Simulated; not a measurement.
MoSTe (Janus 2H monolayer) was relaxed with 5 functionals in a PAW code, cell and atoms free, the symmetry of the start kept (meshes: PBE 12×12×1, r2SCAN 12×12×1, PBEsol 12×12×1, LDA 12×12×1, HSE06 6×6×1). Values at 0 K without nuclear motion; spin polarisation is off, and the phase may be a hypothetical one.

The HSE06 result:
```cif
data_structure
_symmetry_space_group_name_H-M 'P 1'
_symmetry_Int_Tables_number 1
_cell_length_a 3.3288
_cell_length_b 3.3288
_cell_length_c 31.0534
_cell_angle_alpha 90.000
_cell_angle_beta 90.000
_cell_angle_gamma 120.000
_cell_volume 297.99
loop_
_atom_site_label
_atom_site_type_symbol
_atom_site_fract_x
_atom_site_fract_y
_atom_site_fract_z
_atom_site_occupancy
Mo1 Mo 0.33333 0.66667 0.29426 1
S1 S 0.66667 0.33333 0.34137 1
Te1 Te 0.66667 0.33333 0.23384 1
```
The sheet repeats along a and b alone.

In-plane lattice: a = 3.329 Å, b = 3.329 Å, γ = 120.0°; thickness between the outer nuclei 3.34 Å. Mo is surrounded by 3 S at 2.42 Å and 3 Te at 2.69 Å; S is surrounded by 3 Mo at 2.42 Å; Te is surrounded by 3 Mo at 2.69 Å.

Question: What lattice does LDA give?

Answer: a = 3.293 Å; the area differs by -2.2 % from HSE06's. Around Mo lie 3 S at 2.40 Å and 3 Te at 2.68 Å; around S lie 3 Mo at 2.40 Å; around Te lie 3 Mo at 2.68 Å and 6 Te at 3.29 Å.

Question: What lattice does PBEsol give?

Answer: a = 3.314 Å; the area differs by -0.9 % from HSE06's. Around Mo lie 3 S at 2.41 Å and 3 Te at 2.69 Å; around S lie 3 Mo at 2.41 Å; around Te lie 3 Mo at 2.69 Å.

Question: Held at the r2SCAN cell, what mean stress do LDA and PBE find, and does its sign point to their own minimum?

Answer: Not in every case. LDA -3.84 N/m, and its relaxed area is -4.4 % from r2SCAN's; PBE +0.40 N/m, and its relaxed area is 0.0 % from r2SCAN's. Compression counts positive, so a positive stress asks for a larger cell. For PBE the signs differ: the stress is read with the atoms held, and they move too when that functional relaxes the cell.

Wall times with 3 atoms in the input, where recorded: LDA single point, 6.4 s; PBE band structure, 7.4 s. They ran on 2 threads (processor not recorded). Launch command: `dft run input.yaml --threads 2 --pin off --max-ram 18432MiB --backend cpu --events-out ev --progress --plain --runs-dir out`. Each time covers all that its run computed. The program was a development build.
